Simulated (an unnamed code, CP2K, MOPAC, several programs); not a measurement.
Energy against volume for Rb2PtCl6 built on the vacancy-ordered double perovskite prototype, at fixed shape and fractional coordinates, computed by several methods (PBE and r2SCAN, where shown, with plane waves in the unnamed code); the cell shown is that of r2SCAN. With free coordinates or axes held, a curve is too stiff, and on another method's shape its minimum isn't the method's own volume. The symmetry is Fm-3m (No. 225, cubic); conventional cell a = 9.993 Å, 27.72 Å³ an atom. Rb has 12 Cl at 3.54 Å; Pt has 6 Cl at 2.34 Å; Cl has 1 Pt at 2.34 Å and 4 Rb at 3.54 Å. All values are calculated for a non-magnetic cell, which may be hypothetical. Energies count from each curve's lowest point; fits are third-order Birch-Murnaghan.

```cif
data_structure
_symmetry_space_group_name_H-M 'Fm-3m'
_symmetry_Int_Tables_number 225
_cell_length_a 9.9926
_cell_length_b 9.9926
_cell_length_c 9.9926
_cell_angle_alpha 90.000
_cell_angle_beta 90.000
_cell_angle_gamma 90.000
_cell_volume 997.79
loop_
_atom_site_label
_atom_site_type_symbol
_atom_site_symmetry_multiplicity
_atom_site_Wyckoff_symbol
_atom_site_fract_x
_atom_site_fract_y
_atom_site_fract_z
_atom_site_occupancy
Rb1 Rb 8 c 0.25000 0.75000 0.75000 1
Pt1 Pt 4 a 0.00000 0.00000 0.00000 1
Cl1 Cl 24 e 0.76630 0.00000 0.00000 1
```

Problem. PBE, on the shape of its own relaxed cell, gives
```csv
V (Å³/atom),E (meV/atom)
28.001,13.99
28.895,3.34
29.788,0.00
30.682,2.76
31.576,10.63
```
What equilibrium volume and bulk modulus follow?

Solution. V₀ = 29.80 Å³ an atom and B₀ = 36 GPa.

Problem. r2SCAN, on the shape of its own relaxed cell, gives
```csv
V (Å³/atom),E (meV/atom)
26.053,15.27
26.885,3.55
27.716,0.00
28.548,3.29
29.379,12.30
```
What equilibrium volume and bulk modulus follow?

Solution. V₀ = 27.71 Å³ an atom and B₀ = 44 GPa.

Problem. PBE/DZVP (CP2K), on the shape of the cell shown, gives
```csv
V (Å³/atom),E (meV/atom)
24.390,107.18
26.053,34.55
27.716,2.85
29.379,0.00
31.042,17.48
```
What equilibrium volume and bulk modulus follow?

Solution. V₀ = 28.73 Å³ an atom and B₀ = 38 GPa.

PM7 (MOPAC), on the shape of the cell shown, as a cluster of 36 atoms at the zone centre:
```
V (Å³/atom)  E (meV/atom)
     24.390         42.97
     26.053         11.72
     27.716          0.00
     29.379         27.10
     31.042         83.40
```
The points scatter about a smooth fit, so no fit is quoted.

PBE/SZV (CP2K), on the shape of the cell shown:
```
V (Å³/atom)  E (meV/atom)
     24.390        355.80
     26.053        196.45
     27.716         93.70
     29.379         31.93
     31.042          0.00
```
The lowest point is an end point, so the minimum isn't bracketed.

Wall times, where recorded: PBE single point in the unnamed code (5 runs, 9 atoms), 2.6 to 3.2 s each on 2 threads; r2SCAN single point in the unnamed code (5 runs, 9 atoms), 7.9 to 8.7 s each on 2 threads. They ran on Arm Neoverse V1. Each time covers all that its run computed. The hosts were shared with other jobs. The unnamed code was a development build.
